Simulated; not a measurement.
**The polar optical mode of TlI, worked through**

These are results of DFT PBEsol, scalar-relativistic, plane waves, PAW, not measurements. Settings: 420 eV plane-wave cutoff, Γ-centred 8×8×8 mesh, fixed occupations. No spin polarisation. Phonons by linear response, acoustic sum rule imposed.

The cell is fixed (symmetry leaves no force on the atoms) and stands under -0.3 GPa:
```yaml
crystal:
  lattice:
    - [4.15290, 0.00000, 0.00000]
    - [0.00000, 4.15290, 0.00000]
    - [0.00000, 0.00000, 4.15290]
  atoms:
    - { symbol: Tl, position: [0.00000, 0.00000, 0.00000] }
    - { symbol: I, position: [0.50000, 0.50000, 0.50000] }
```

The cell is the ideal cubic caesium chloride prototype; whether it is the stable structure of this composition wasn't checked. Spin–orbit coupling is left out, which matters for heavy elements. The run warned that the force constants aren't converged on this k mesh, so the frequencies and all that is formed from them are rough.

Linear response gives ν_TO = 29.1 cm⁻¹, Born charges ±2.270 e (positive on Tl) and ε∞ = 7.575. The primitive cell holds 71.623 Å³, and the masses are 204.380 and 126.904 amu.

Q: Find ν_LO and the static dielectric constant.

A: The long-wave field adds a restoring force: ω_LO² − ω_TO² = Z*²e²/(ε_vac ε∞ μV). In these units ν_LO² − ν_TO² = 4.92064×10⁷ Z*²/(μ V ε∞) cm⁻², with μ = m₁m₂/(m₁ + m₂) = 78.291 amu: 5971 cm⁻². So ν_LO = √(29.1² + 5971) = 82.6 cm⁻¹, and the run gives 82.6. Lyddane–Sachs–Teller then gives ε0 = ε∞ (ν_LO/ν_TO)² = 61.03, against 61.04 in the run (it forms both from the same three quantities, so the match checks the arithmetic only). Between ν_TO and ν_LO the dielectric function is negative and an undamped crystal reflects fully: a reststrahlen band from 121.1 to 343.8 μm.

Q: What do the Clausius–Mossotti polarisability and the Szigeti charge come to?

A: With the Lorentz local field, α = (3V/4π)(ε∞ − 1)/(ε∞ + 2) = 11.74 Å³ for the pair, and e_S = 3Z*/(ε∞ + 2) = 0.71 e. The Born charge includes the electrons' response to the dipole's own local field, and e_S takes that enhancement out. The Lorentz field assumes point-like polarisable ions, a poor picture once ε∞ is this large, since the electron clouds then overlap or are shared, so both numbers are formal here.

Q: How strongly does a slow electron couple to the LO mode?

A: For one isotropic parabolic band, Fröhlich's constant is α_F = (1/ε∞ − 1/ε0) √(m* Ry/ħω_LO), with Ry = 13.606 eV, ħω_LO = 10.2 meV and m* in free-electron masses: α_F = 0.1156 × 36.46 × √m* = 4.22 √m*. The band mass isn't part of this run; for m* = 0.1, 0.3 and 1 it gives 1.33, 2.31, 4.22. In weak coupling the polaron lies α_F ħω_LO below the band edge (24 meV at m* = 0.3) with a mass m*(1 + α_F/6); past α_F of about 5 or 6 that expansion fails. A semilocal functional's ε∞ tends to be too large, which taken alone lowers α_F.

Cost: 1 run of about 2 core-minutes, on Arm Neoverse N1 (shared hosts).